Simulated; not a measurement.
## MoWS$_{4}$ (P-6m2) at 2 levels of theory

One geometry, relaxed with PBE; plane waves with PAW potentials, scalar-relativistic. No spin polarisation. Gaps are the least over mesh and band path; pressure is positive in compression, and isn't given for hybrids.

```yaml
crystal:
  lattice:
    - [3.18651, 0.00000, 0.00000]
    - [-1.59326, 2.75960, 0.00000]
    - [0.00000, 0.00000, 14.79239]
  atoms:
    - { symbol: Mo, position: [0.33333, 0.66667, 0.00000] }
    - { symbol: W, position: [0.66667, 0.33333, 0.50000] }
    - { symbol: S, position: [0.33333, 0.66667, 0.39376] }
    - { symbol: S, position: [0.66667, 0.33333, 0.89439] }
    - { symbol: S, position: [0.33333, 0.66667, 0.60624] }
    - { symbol: S, position: [0.66667, 0.33333, 0.10561] }
```

```
level  cutoff (eV)   k mesh  gap (eV)  pressure (GPa)
  PBE          420  12×12×2      1.32             0.0
```

Question: What comes out on the same cell with HSE06?

Answer:
| level | cutoff (eV) | k mesh | gap (eV) | pressure (GPa) |
| --- | --- | --- | --- | --- |
| HSE06 | 420 | 6×6×2 | 1.79 | - |

Spin-orbit coupling matters for the bands of heavy elements and is left out. The cell holds layers, chains or molecules and no dispersion correction was added, so their binding is poorly described.

It was reached by relaxing an invented guess, and it needn't be the stable form of this composition.

Wall times with 6 atoms in the input, where recorded: PBE cell relaxation, 62 s; PBE single point, 69 s; HSE06 single point, 9.5 min. They ran on one thread of Intel Xeon 6975P-C (Granite Rapids). The times give a sense of scale, and aren't a controlled comparison. The hosts were shared, so the times are rough. The program was a development build.
